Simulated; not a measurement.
# A free layer of Zr2CO2

An exercise on one series of results from a longer session: the logs are not shown, and one member is left open.

Program: an electronic-structure code. Level of theory: DFT PBE+D3(BJ), scalar-relativistic, plane waves, PAW. These are calculated values, not measurements.

## The starting structure

Symmetry: P-3m1, No. 164, trigonal system. Conventional cell: a = 3.195 Å, b = 3.195 Å, c = 34.000 Å, α = 90.00°, β = 90.00°, γ = 120.00°. Zr (site symmetry 3m) is surrounded by 3 O at 2.14 Å and 3 C at 2.36 Å. C (site symmetry -3m) is surrounded by 6 Zr at 2.36 Å. O (site symmetry 3m) is surrounded by 3 Zr at 2.14 Å.

As a file:

```cif
data_structure
_symmetry_space_group_name_H-M 'P-3m1'
_symmetry_Int_Tables_number 164
_cell_length_a 3.1954
_cell_length_b 3.1954
_cell_length_c 34.0000
_cell_angle_alpha 90.000
_cell_angle_beta 90.000
_cell_angle_gamma 120.000
_cell_volume 300.64
loop_
_atom_site_label
_atom_site_type_symbol
_atom_site_symmetry_multiplicity
_atom_site_Wyckoff_symbol
_atom_site_fract_x
_atom_site_fract_y
_atom_site_fract_z
_atom_site_occupancy
Zr1 Zr 2 d 0.33333 0.66667 0.54346 1
C1 C 1 b 0.00000 0.00000 0.50000 1
O1 O 2 c 0.00000 0.00000 0.57519 1
```

The sheet was relaxed beforehand at this level: -9758.6962 eV a cell, gap on the mesh 0.56 eV (a mesh can miss band crossings, so it may be none).

Set-up of the first run:

input.yaml reads:

```yaml
crystal:
  lattice:
    - [3.2592604032, 0.0, 0.0]
    - [-1.6296302016, 2.8226023068, 0.0]
    - [0.0, 0.0, 34.0]
  atoms:
    - { symbol: Zr, position: [0.3333333333, 0.6666666667, 0.5434577247] }
    - { symbol: Zr, position: [0.6666666667, 0.3333333333, 0.4565422753] }
    - { symbol: C, position: [0.0, 0.0, 0.5] }
    - { symbol: O, position: [0.0, 0.0, 0.5751873716] }
    - { symbol: O, position: [0.0, 0.0, 0.4248126284] }
  periodic: [true, true, false]
basis:
  ecutwfc: 420
kpoints:
  mp_grid: { grid: [12, 12, 1] }
  band_path:
    path:
      - [0, 0, 0]
      - [0.5, 0, 0]
      - [0.333333333333, 0.333333333333, 0]
      - [0, 0, 0]
    npoints: 8
hamiltonian:
  xc: pbe
  dispersion: d3bj
scf:
  occupations: { method: gaussian, width: 0.02 }
output:
  forces: true
  stress: true
  eigenvalues: true
relax:
  adjacent_minimum: "off"
  f_tol: 0.01
  max_steps: 40
```

Steps of the session up to this table: Biaxial strain: +2 %; -2 % Biaxial strain; Biaxial strain: +4 %; Biaxial strain: -4 %; +7 % Biaxial strain.

One of the session's tables, all rows but one given; the rest of the session is left out.

It belongs to the step «Response to biaxial strain». 

```
strain (%)  energy (meV/cell)  thickness (Å)
        -4              354.6          5.213
        -2               85.6          5.159
         0                0.0          5.113
        +2               80.1          5.072
        +4                  ?              ?
        +7              887.7          4.977
```

Estimate the missing values for strain (%) = +4.

Worked estimate for «energy (meV/cell)». A straight line through the neighbours (2, 80.1) and (7, 887.7) gives 80.1 + (887.7 − 80.1) × (4 − 2) / (7 − 2) = 403.1; a parabola fitted to 3 rows on both sides gives 299.0.

The run gave: energy (meV/cell): 308.5; thickness (Å): 5.035. In «energy (meV/cell)» the line misses by +94.6 and the parabola by -9.5.

To keep in mind: Warnings in the runs' records: stress scf threshold loose.

Run times: 8 of the runs behind this (inputs of 5 atoms) took 22 to 84 s of wall time each (median 41 s), on one thread (processor not recorded). For example: PBE+D3(BJ) cell relaxation, 22 s; PBE+D3(BJ) relaxation (5 runs), 38 to 84 s each; PBE+D3(BJ) single point, 67 s. The times give a sense of scale, and aren't a controlled comparison. The program was a development build.
